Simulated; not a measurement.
Input

```yaml
crystal:
  lattice:
    - [-2.4083638707, 2.4093707578, 1.3693078871]
    - [2.4093707578, -2.4083638707, 1.3693078871]
    - [2.4126553186, 2.4126553186, -1.3674637715]
  atoms:
    - { symbol: Si, position: [3.4483e-06, 0.9999965517, 0.0] }
    - { symbol: Si, position: [0.7499965517, 0.2500034483, 0.5] }
hamiltonian:
  xc: blyp
  pseudopotentials:
    kind: paw
    paw:
      Si: "pseudopotentials/Si.paw"
basis:
  ecutwfc: 420
  fft_grid_basis: typed
kpoints:
  mp_grid: { grid: [15, 15, 10], shift: [0, 0, 0] }
magnetization:
  spin_polarized: false
scf:
  occupations: { method: fermi_dirac, width: 0.1 }
  lower_state_search: "off"
output:
  stress: true
```

Terminal output

```
Engine: dft, aarch64-unknown-linux-gnu
Pseudopotentials: kind: paw
Pseudopotential: Si, paw, valence charge 4, recommended cutoff 420 eV (normal) 
Functional definition: BLYP
  parameter beta = 0.0042
  parameter a = 0.04918
  parameter b = 0.132
  parameter c = 0.2533
  parameter d = 0.349
  exchange = b88_x(beta = beta)
  correlation = lyp_c(a = a, b = b, c = c, d = d)
Crystal: 2 atoms, lattice volume = 31.839 Å³
Basis set: ecut = 420 eV, 625 PW (Γ), exchange–correlation on 50×50×50 points (8 copies of the dense FFT grid, shifted against one another)
Bands: 8, of which v1, the nominal top of the filled ones, is band 4 counted from 1 (3 counted from 0)
Symmetry: 4 space group operations
Space group: C2/c (ITA 15), of the structure as read, at distance tolerance 3.2e-5 Å
k-points: 608 of 2250
Non-local potential: Si, projectors of the file, l = 0: 2, l = 1: 2, l = 2: 2
PAW form: soft (Blöchl's): semilocal exchange-correlation on the pseudo side does not see the compensation charge
PAW frozen core: Si, regenerated for the run's functional, and the local potential with it (the file was generated under x = pbe(κ = 0.804, μ = 0.2195149727645171), c = pbe(β = 0.06672455060314922))
PAW one-centre angular grid: Si, 110 points (default); XC on 64 Gauss nodes
Initial density: superposition of atomic densities (neutral atoms: chi_scale 0, normalization atom), corrected by the library's trained network
Initial wavefunctions: pseudopotential atomic-orbital guess
Functional: x = b88, c = lyp
SCF iter   1: F=—  HF=-1277.753718 eV  |F-HF|=—  |Δ(HF+E_count)|=         —  Δρ=8.45e-3  dr2=2.77e-2  ethr=1.77e-3  ⟨swp⟩=5.2  Hψ=39734  notcnv=0
SCF iter   2: F=—  HF=-1277.747779 eV  |F-HF|=—  |Δ(HF+E_count)|=   5.94e-3  Δρ=5.35e-3  dr2=1.13e-2  ethr=3.46e-4  ⟨swp⟩=1.0  Hψ=9728  notcnv=0
SCF iter   3: F=—  HF=-1277.744328 eV  |F-HF|=—  |Δ(HF+E_count)|=   3.45e-3  Δρ=3.02e-4  dr2=2.49e-5  ethr=1.42e-4  ⟨swp⟩=2.0  Hψ=7312  notcnv=0
SCF iter   4: F=—  HF=-1277.744335 eV  |F-HF|=—  |Δ(HF+E_count)|=   7.13e-6  Δρ=5.30e-5  dr2=9.39e-7  ethr=3.12e-7  ⟨swp⟩=2.0  Hψ=7329  notcnv=0
iter 5 did not close the SCF: its close was put off for the readings that it lacked (scf_convergence_deferred on its scf_iter line)
SCF iter   5: F=-1277.744335 eV  HF=-1277.744335 eV  |F-HF|=1.72e-8  |Δ(HF+E_count)|=   2.29e-7  Δρ=9.68e-6  dr2=1.76e-8  ethr=1.17e-8  ⟨swp⟩=1.8  Hψ=6631  notcnv=0
SCF iter   6: F=-1277.744335 eV  HF=-1277.744335 eV  |F-HF|=3.39e-10  |Δ(HF+E_count)|=   2.19e-8  Δρ=1.33e-6  dr2=8.58e-10  ethr=2.20e-10  ⟨swp⟩=2.0  Hψ=17109  notcnv=0
SCF 1 converged in 6 iterations: F = -1277.744335 eV  dr2 = 8.58e-10
SCF converged after 6 iterations
Free energy (F): -1277.744335 eV
Harris-Foulkes:  -1277.744335 eV  (|F-HF|=3.39e-10)
Internal energy: -1277.721493 eV  (E = F + TS)
E sigma→0 (E₀):  -1277.732914 eV
Entropy (-TS):   -0.022842 eV (-11.421 meV/atom)
Fermi energy:    9.551011 eV
--- Per-component energies (eV) ---
  E_band       = 34.292223
  E_kinetic    = 81.499966
  E_local      = -10.987269  (includes V_loc(G=0)·N_el)
  E_nonlocal   = 53.467069
  E_hartree    = 3.130715
  E_xc         = -108.588713
  E_vxc        = -90.935091  (∫ρ·V_xc dr)
  E_paw        = -1034.586179  (= ΣΔE_a)
  E_vpaw       = -5.013885  (= ΣTr[D̂ρ^β])
  E_aug_tail   = 0.000014  (compensation charges beyond the density's cutoff)
  E_ewald      = -261.685992
  E_core_change = 0.028896  (= ΣΔE_core)
  E_smearing   = -0.022842  (= −TS)
  E_closure    = 0.000000  (closes the sum)
  Σ components = -1277.744335   (vs F -1277.744335, Δ=0.00e0)
--- Stress (GPa, compression-positive) ---
        3.543955      -0.244649       0.045602
       -0.244649       3.543955       0.045602
        0.045602       0.045602       3.369423
  P = ⅓ Tr σ = 3.4858 GPa (34.858 kbar)
```

Time and hardware: the BLYP equation of state behind this (2 atoms in its input) took 4 s of wall time on 2 threads (processor not recorded). The program was a development build.
